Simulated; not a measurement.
# Relaxing AuCl in the zincblende type

First guess:

```xyz
2
Lattice="0.0000 2.6746 2.6746 2.6746 0.0000 2.6746 2.6746 2.6746 0.0000" Properties=species:S:1:pos:R:3 pbc="T T T"
Au    0.0000    0.0000    0.0000
Cl    1.3373    1.3373    1.3373
```

All numbers below come from an electronic-structure code, DFT, PBE, PAW with the program's default frozen-core files, scalar-relativistic.

Cell and atoms relax within the symmetry of the start on a 13×13×13 k mesh with 0.08 eV Fermi–Dirac smearing.

The start is built from a prototype, known or not as a phase of this compound; the cutoff is 420 eV.

No spin–orbit coupling, which matters for the heavy atoms here.

(1) What is the pressure of the first guess?

(2) What does it relax to?

(3) How much energy does the relaxation release?

Results:

(1) 33.5 GPa.

(2) a = 6.023 Å, b = 6.023 Å, c = 6.023 Å, α = 90.00°, β = 90.00°, γ = 90.00° (conventional cell), 27.31 Å³ per atom:
Space group F-43m (No. 216). a = 6.023 Å, b = 6.023 Å, c = 6.023 Å, α = 90.00°, β = 90.00°, γ = 90.00°
```csv
atom,site,symmetry,x,y,z
Au,4a,-43m,0.0000,0.0000,0.0000
Cl,4d,-43m,0.2500,0.2500,0.7500
```

(3) 593 meV/atom.

The run behind this (2 atoms in its input) took 41 s of wall time on one thread of Arm Neoverse V2, with a peak memory of 0.39 GiB. The command was `dft run input.yaml --threads 1 --pin off --max-ram 2048MiB --backend cpu --events-out ev --progress --plain --runs-dir out`. The host was shared, so the time is rough. The program was a development build.
